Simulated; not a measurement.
## Migration: Zn started in the widest void in zincblende ZnSe, 65 atoms, charge 0

All numbers below come from DFT, PBEsol, PAW, plane waves.

Command:

```sh
dft run in.yaml --threads 8 --pin off --max-ram 118750MiB --runs-dir r --events-out ev --progress --plain --backend cuda --devices 0,
```

The input less its lattice and atoms:

```yaml
crystal:
  symmetry: { detect: false }
kpoints:
  mp_grid: { grid: [1, 1, 1], shift: [0.25, 0.25, 0.25] }
hamiltonian:
  xc: pbesol
scf:
  occupations: { method: fermi_dirac, width: 0.01 }
neb:
  images: 5
  f_tol: 0.06
  max_iterations: 90
  relax_end_points: true
```

First end, relaxed:

```
Zn Se
1.0
    11.26675    0.00000    0.00000
     0.00000   11.26675    0.00000
     0.00000    0.00000   11.26675
Zn Se
33 32
Direct
  0.00014 0.00002 0.00101
  0.00202 0.00193 0.50076
  0.99808 0.49944 0.99965
  0.99907 0.50001 0.50103
  0.49959 0.99801 0.99963
  0.50013 0.99906 0.50099
  0.49967 0.49943 0.99598
  0.50277 0.50268 0.49763
  0.24956 0.24936 0.00087
  0.24611 0.24601 0.49635
  0.23448 0.76018 0.01057
  0.24957 0.75055 0.49970
  0.76037 0.23422 0.01068
  0.75068 0.24937 0.49973
  0.75007 0.74989 0.00019
  0.76046 0.76037 0.48451
  0.25056 0.00195 0.25222
  0.25078 0.99903 0.75037
  0.25077 0.50007 0.24933
  0.24733 0.50281 0.75311
  0.75086 0.00007 0.25032
  0.74948 0.99810 0.74983
  0.74946 0.49957 0.24835
  0.74555 0.49957 0.74987
  0.00208 0.25050 0.25225
  0.99911 0.25076 0.75032
  0.00023 0.75078 0.25030
  0.99817 0.74937 0.74978
  0.50017 0.25075 0.24935
  0.50286 0.24737 0.75307
  0.49964 0.74940 0.24835
  0.49982 0.74569 0.74962
  0.51040 0.51030 0.76061
  0.12483 0.12473 0.12597
  0.12535 0.12528 0.62677
  0.12062 0.62295 0.12802
  0.12412 0.62524 0.62459
  0.62305 0.12047 0.12811
  0.62531 0.12403 0.62464
  0.62372 0.62363 0.12287
  0.63700 0.63696 0.60778
  0.37511 0.37502 0.12351
  0.37230 0.37227 0.62258
  0.37324 0.87668 0.12697
  0.37513 0.87323 0.62532
  0.87676 0.37316 0.12702
  0.87322 0.37508 0.62537
  0.87474 0.87464 0.12493
  0.87678 0.87670 0.62347
  0.37656 0.12531 0.37557
  0.37442 0.12399 0.87551
  0.37442 0.62522 0.37429
  0.35792 0.63684 0.88712
  0.87581 0.12474 0.37502
  0.87789 0.12055 0.87332
  0.87795 0.62303 0.37078
  0.87268 0.62359 0.87386
  0.12536 0.37649 0.37560
  0.12413 0.37430 0.87554
  0.12485 0.87570 0.37506
  0.12065 0.87773 0.87332
  0.62537 0.37431 0.37431
  0.63695 0.35758 0.88731
  0.62309 0.87783 0.37080
  0.62376 0.87261 0.87390
```

The last end differs by the jump below and was relaxed too.

Atom 33 (Zn) jumps. The converged band:

```csv
image,path length (Å),energy (eV),x of the mover (Å),y (Å),z (Å)
0,0.00,0.000,5.751,5.749,8.570
1,0.49,0.072,5.984,5.982,8.802
2,0.98,0.158,6.255,6.254,9.074
3,1.37,0.094,6.465,6.465,9.285
4,1.75,-0.079,6.673,6.672,9.492
5,2.13,-0.278,6.870,6.869,9.689
6,2.52,-0.346,7.022,7.021,9.841
```

Highest image (2):

```xyz
65
Lattice="11.2667 0.0000 0.0000 0.0000 11.2667 0.0000 0.0000 0.0000 11.2667" Properties=species:S:1:pos:R:3 pbc="T T T"
Zn   11.2614   11.2600    0.0154
Zn    0.0301    0.0289    5.6433
Zn   11.2508    5.6102    0.0036
Zn    0.0079    5.6340    5.6251
Zn    5.6115   11.2496    0.0036
Zn    5.6351    0.0071    5.6249
Zn    5.5946    5.5925    0.0832
Zn    5.6743    5.6733    5.6108
Zn    2.7918    2.7905   11.2584
Zn    2.8702    2.8691    5.6891
Zn    2.6097    8.5539    0.1072
Zn    2.7918    8.4384    5.6106
Zn    8.5552    2.6079    0.1076
Zn    8.4396    2.7907    5.6107
Zn    8.4259    8.4246   11.2445
Zn    8.5554    8.5544    5.4278
Zn    2.8244    0.0289    2.8489
Zn    2.8060    0.0070    8.4540
Zn    2.8059    5.6340    2.8270
Zn    2.7920    5.6731    8.4932
Zn    8.4634   11.2602    2.8135
Zn    8.4515   11.2497    8.4303
Zn    8.4515    5.6104    2.8029
Zn    8.5302    5.5937    8.4135
Zn    0.0301    2.8233    2.8489
Zn    0.0079    2.8052    8.4540
Zn   11.2615    8.4622    2.8133
Zn   11.2509    8.4504    8.4302
Zn    5.6351    2.8049    2.8270
Zn    5.6743    2.7908    8.4933
Zn    5.6116    8.4503    2.8029
Zn    5.5952    8.5298    8.4121
Zn    6.2549    6.2540    9.0740
Se    1.3995    1.3983    1.4214
Se    1.4363    1.4354    7.0396
Se    1.3496    7.0104    1.4492
Se    1.3944    7.0377    7.0326
Se    7.0114    1.3482    1.4494
Se    7.0389    1.3932    7.0326
Se    7.0302    7.0289    1.4170
Se    7.1704    7.1698    6.8077
Se    4.1864    4.1854    1.4226
Se    4.2903    4.2890    7.1090
Se    4.1823    9.8692    1.4225
Se    4.1865    9.8693    7.0054
Se    9.8704    4.1810    1.4225
Se    9.8699    4.1858    7.0058
Se    9.8380    9.8369    1.3902
Se    9.8705    9.8693    7.0010
Se    4.2206    1.4353    4.2553
Se    4.2137    1.3932    9.8577
Se    4.2137    7.0378    4.2131
Se    3.9900    7.1691    9.9891
Se    9.8693    1.3985    4.2184
Se    9.8973    1.3484    9.8304
Se    9.8973    7.0105    4.1683
Se    9.8651    7.0291    9.8490
Se    1.4363    4.2196    4.2555
Se    1.3944    4.2126    9.8577
Se    1.3995    9.8681    4.2183
Se    1.3497    9.8959    9.8305
Se    7.0389    4.2127    4.2132
Se    7.1703    3.9880    9.9898
Se    7.0115    9.8963    4.1682
Se    7.0302    9.8637    9.8489
```

(1) What are the barriers forward and back?

Time: 52 s of wall time on one NVIDIA GB300 with 8 processor threads, on a host shared with other runs; peak host memory 3.3 GiB.

## Answers

(1) 0.158 eV forward and 0.503 eV back, at the single k point (¼, ¼, ¼) without its symmetry partners. The two differ because the ends are different sites or relaxed into different distortions; from the lower end the barrier is the larger one. The one k point singles out an axis, so the ends can be distorted along it and jumps that symmetry makes equal can differ. The highest image climbed; that it is a first-order saddle isn't proved.
